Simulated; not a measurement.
Level of theory: DFT PBE, scalar-relativistic, plane waves, PAW. Settings: cutoff 420 eV, Γ-centred meshes spaced at most about 0.3 Å⁻¹, and about 0.25 Å⁻¹ or finer for metals (2π included), Gaussian smearing. No spin polarisation in the final relaxations.

Each of these unrelaxed guesses is relaxed in cell and atoms within its symmetry. A guess keeps its type if space group and coordination stay and the shape of the cell changes little (axis ratios within about 15 %, angles within 6°); the volume may change.

1. AlGa2Sb3

```
Al Ga Sb
1.0
     4.06988    0.00000    0.00000
    -2.03494    3.52462    0.00000
     0.00000    0.00000    9.96912
Al Ga Sb
1 2 3
Direct
  0.00000 0.00000 0.00000
  0.66667 0.33333 0.33333
  0.33333 0.66667 0.66667
  0.66667 0.33333 0.08333
  0.33333 0.66667 0.41667
  0.00000 0.00000 0.75000
```

2. BeZn2S2O

```
Be Zn S O
1.0
     3.58648    0.00000    0.00000
     0.00000    3.58648    0.00000
     0.00000    0.00000    6.32400
Be Zn S O
1 2 2 1
Direct
  0.50000 0.50000 0.37095
  0.00000 0.00000 0.16199
  0.50000 0.50000 0.83048
  0.50000 0.00000 0.99759
  0.00000 0.50000 0.99759
  0.00000 0.00000 0.64139
```

3. Si2Ge3

```
Si Ge
1.0
     1.46122    0.84364   11.93080
    -1.46122    0.84364   11.93080
     0.00000   -1.68727   11.93080
Si Ge
2 3
Direct
  0.30000 0.30000 0.30000
  0.70000 0.70000 0.70000
  0.90000 0.90000 0.90000
  0.50000 0.50000 0.50000
  0.10000 0.10000 0.10000
```

Question: Which guesses survive the relaxation?

Answer: Guesses 1 and 3 keep their type.

```json
{"guess": "1", "kept": "yes", "start group": "P3m1", "end group": "P3m1", "V start (Å³/atom)": "23.8", "V end": "30.1", "b/a and c/a, end over start": "1.00, 1.00", "nearest neighbours start": "Al 4, Ga 4, Sb 4", "nearest neighbours end": "Al 4, Ga 4, Sb 4"}
{"guess": "2", "kept": "no", "start group": "P4mm", "end group": "P4mm", "V start (Å³/atom)": "13.6", "V end": "18.3", "b/a and c/a, end over start": "1.00, 0.97", "nearest neighbours start": "Be 13, O 13, S 4, Zn 4", "nearest neighbours end": "Be 5, O 1, S 2, Zn 1"}
{"guess": "3", "kept": "yes", "start group": "R-3m", "end group": "R-3m", "V start (Å³/atom)": "17.6", "V end": "17.7", "b/a and c/a, end over start": "1.00, 1.00", "nearest neighbours start": "Ge 12, Si 12", "nearest neighbours end": "Ge 12, Si 12"}
```

Neighbours count within 15 % of an atom's shortest distance; end groups are read at 0.02 Å (0.05 Å in metals).

Weakly bound directions are ill-defined at this level, which has no dispersion term (BeZn2S2O P4mm). Spin–orbit coupling, which can matter for Sb, is left out. Cells relaxed within their symmetry can be saddle points.

Cost: 3 of the runs behind this (PBE cell relaxation; inputs of 5 to 6 atoms) took 4.2 to 4.8 min of wall time each, on one thread of Intel Xeon at 2.7 GHz. Launch command: `dft run input.yaml --threads 1 --pin off --max-ram 2560MiB --backend cpu --events-out ev --progress --plain --runs-dir out`. The hosts were shared with other jobs. The program was a development build.
